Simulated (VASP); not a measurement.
# KH (rocksalt): gaps by functional in VASP

```
CELL_PARAMETERS angstrom
0.00000 2.82911 2.82911
2.82911 0.00000 2.82911
2.82911 2.82911 0.00000
ATOMIC_POSITIONS crystal
K 0.00000 0.00000 0.00000
H 0.50000 0.50000 0.50000
```

All runs share this cell. Band v is the last that the valence electrons fill when counted band by band, and c is the next. A negative gap between them is a band overlap, as in a metal.

**Question.** Rank these levels of theory by the band gap that they give, smallest first.
A. PBEsol
B. LDA
C. r²SCAN
D. PBE

**Answer.** B (3.06 eV), A (3.25 eV), D (3.44 eV), C (3.89 eV).

Cost: 4 timed runs behind this (inputs of 2 atoms) took 21 to 69 s of wall time each, on one MPI rank of Intel Xeon Platinum 8488C. The hosts were shared with other jobs, which can slow a run.
